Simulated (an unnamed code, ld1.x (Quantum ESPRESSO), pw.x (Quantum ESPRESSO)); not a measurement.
# Equation-of-state test of one TM potential (B)

```json
{
  "Element": "B (Z = 5)",
  "Generator": "ld1.x (Quantum ESPRESSO) 7.5",
  "Type": "norm-conserving Troullier–Martins (Kleinman–Bylander form)",
  "Functional": "PBE",
  "Relativity": "scalar-relativistic",
  "Frozen core": "[He]",
  "Valence charge": "3",
  "Reference configuration": "2s2 2p1",
  "Partial waves": "2s (bound): rc 1.15 bohr; 2p (bound): rc 3.50 bohr; 3d channel at 0.45 Ry: rc 3.30 bohr",
  "Local potential": "all-electron potential smoothed inside 1.40 bohr (lloc = -1)",
  "Core correction": "none"
}
```

Crystal test: diamond B in pw.x 7.5, no spin, 11³ k-points, Fermi–Dirac smearing 0.01 Ry, cutoffs 70/280 Ry. The reference is all-electron LAPW (unnamed code) with the same functional, mesh and smearing; V0 and B0 come from Birch–Murnaghan fits to the pressures at five volumes. Errors are pseudo minus all-electron; Δ is the rms difference of the E(V) curves that follow from these fits, minima aligned, over ±6 % about the mean V0. Mesh and smearing are coarse, so the numbers serve the comparison and aren't converged zero-temperature values; the lattice is a test structure that the element need not adopt.

All-electron: a0 = 4.053 Å (V0 = 8.32 Å³/atom), B0 = 175.9 GPa.

Q: How far does the potential miss the all-electron equation of state?

A: mean pressure error (GPa): -46.94. The pressure does not cross zero within the volumes sampled, so no fit is given. The largest radius (3.50 bohr) exceeds half the bond length (1.66 bohr), so the spheres overlap, which is one possible source of error among others. This is a poor potential for the solid. Atomic configuration tests: 1 of 7 tests not solved or not reliable.

```tsv
V (Å³/atom)	P all-electron (GPa)	P pseudo (GPa)
7.899	10.02	-43.49
8.107	4.78	-45.26
8.315	0.11	-46.65
8.523	-4.05	-47.71
8.731	-7.77	-48.51
```

Q: At the middle volume, how do free energy and pressure move when the wave cutoff is lowered (ecutrho kept at four times it)?

A:

```csv
cutoff (Ry),shift of F (meV/atom),shift of P (GPa)
32,+23.2,+0.23
42,+19.1,-0.22
56,+6.3,-0.39
```

Input at the middle volume:

```
&control
  calculation='scf', prefix='x', pseudo_dir='./', outdir='./tmp', tstress=.true., disk_io='low'
/
&system
  ibrav=0, nat=2, ntyp=1, ecutwfc=70, ecutrho=280, nbnd=10,
  occupations='smearing', smearing='fd', degauss=0.01
/
&electrons
  conv_thr=1e-09, mixing_beta=0.4, electron_maxstep=70
/
ATOMIC_SPECIES
B 1.0 B.UPF
CELL_PARAMETERS angstrom
  0.00000000 2.02591281 2.02591281
  2.02591281 0.00000000 2.02591281
  2.02591281 2.02591281 0.00000000
ATOMIC_POSITIONS crystal
B 0.0000 0.0000 0.0000
B 0.2500 0.2500 0.2500
K_POINTS automatic
11 11 11 0 0 0
```

```bash
pw.x < B.scf.in > B.scf.out
```

Lines of the output:

```
Message from routine setup:
     using ibrav=0 with symmetry is DISCOURAGED, use correct ibrav instead
     lattice parameter (alat)  =       5.4142  a.u.
     unit-cell volume          =     112.2248 (a.u.)^3
     number of electrons       =         6.00
     number of Kohn-Sham states=           10
     kinetic-energy cutoff     =      70.0000  Ry
     charge density cutoff     =     280.0000  Ry
     scf convergence threshold =      1.0E-09
     Exchange-correlation= PBE
     number of k points=    56  Fermi-Dirac smearing, width (Ry)=  0.0100
     iteration #  1     ecut=    70.00 Ry     beta= 0.40
     total energy              =     -11.23055492 Ry
     estimated scf accuracy    <       0.03933770 Ry
     iteration #  2     ecut=    70.00 Ry     beta= 0.40
     total energy              =     -11.23051190 Ry
     estimated scf accuracy    <       0.01206312 Ry
     iteration #  3     ecut=    70.00 Ry     beta= 0.40
     total energy              =     -11.23106840 Ry
     estimated scf accuracy    <       0.00008876 Ry
     iteration #  4     ecut=    70.00 Ry     beta= 0.40
     total energy              =     -11.23107766 Ry
     estimated scf accuracy    <       0.00000414 Ry
     iteration #  5     ecut=    70.00 Ry     beta= 0.40
     total energy              =     -11.23107791 Ry
     estimated scf accuracy    <       0.00000002 Ry
     iteration #  6     ecut=    70.00 Ry     beta= 0.40
     total energy              =     -11.23107791 Ry
     estimated scf accuracy    <          3.7E-09 Ry
     iteration #  7     ecut=    70.00 Ry     beta= 0.40
     the Fermi energy is     5.8796 ev
!    total energy              =     -11.23107791 Ry
     estimated scf accuracy    <          1.4E-11 Ry
     smearing contrib. (-TS)   =      -0.00470431 Ry
     The total energy is F=E-TS. E is the sum of the following terms:
     one-electron contribution =       5.07909338 Ry
     hartree contribution      =       0.56527091 Ry
     xc contribution           =      -4.20724283 Ry
     ewald contribution        =     -12.66349507 Ry
     convergence has been achieved in   7 iterations
          total   stress  (Ry/bohr**3)                   (kbar)     P=     -466.49
```

The run at the middle volume (56 k-points, 7 iterations) took about 4.6 s on one core of a shared host (Neoverse-V2, 96 threads, 742 GiB, load 41).
